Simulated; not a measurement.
## Calculated coordination and Ta-181 quadrupole coupling for Ta₅Si₃ at a changed volume

Cell: a COD entry, relaxed with PBE at fixed cell and then changed (volume scaled by 1.02, ions relaxed).

```cif
data_Ta5Si3
_symmetry_space_group_name_H-M 'I4/mcm'
_symmetry_Int_Tables_number 140
_cell_length_a 6.5602
_cell_length_b 6.5602
_cell_length_c 11.9516
_cell_angle_alpha 90.000
_cell_angle_beta 90.000
_cell_angle_gamma 90.000
loop_
_atom_site_label
_atom_site_type_symbol
_atom_site_symmetry_multiplicity
_atom_site_Wyckoff_symbol
_atom_site_fract_x
_atom_site_fract_y
_atom_site_fract_z
Ta1 Ta 16 l 0.1647 0.6647 0.1502
Ta9 Ta 4 c 0.0000 0.0000 0.0000
Si11 Si 4 a 0.0000 0.0000 0.2500
Si13 Si 8 h 0.8698 0.3698 0.5000
```

One atom of each set is listed; the run and its k-mesh use a cell of 16 atoms with edges of 7.56, 7.56, 7.56 Å.

The numbers come from a DFT calculation (PBE, plane waves and PAW, scalar-relativistic, 420 eV cutoff, Γ-centred 8×8×8 k-points, Fermi–Dirac smearing 0.05 eV).

Q(Ta-181) = 3170 mb.

Q: Order the Ta environments from the weakest to the strongest quadrupole coupling.
A. Ta9: 6 Si at 2.57–2.99 Å, 8 Ta at 3.04 Å
B. Ta1: 5 Si at 2.62–2.73 Å, 6 Ta at 2.86–3.22 Å; also 5 Ta at 3.47–3.59 Å

A: B (712 MHz, η = 0.75), A (941 MHz, η = 0.00).

An axis of threefold or higher order runs through Ta9, so V_zz lies along it and η is zero.

With no gap above 0.1 eV, as in a metal, the gradients converge slowly in k; expect changes of a tenth or more on a denser mesh. Without spin–orbit coupling the gradients at and beside Ta can be off by some per cent, at some sites by more. With these PAW files V_zz is typically within 2 to 3 % of all-electron values, but misses above 10 % occur on Ta.

Time and hardware: the run behind this (16 atoms in its input) needed 88 s of wall time on 4 threads of Intel Xeon Platinum 8488C (Sapphire Rapids), with a peak memory of 1.7 GiB. The command was `dft run input.yaml --threads 4 --pin off --max-ram 8192MiB --backend cpu --events-out ev --progress --plain --runs-dir out`. The host was shared with other jobs. The program was a development build.
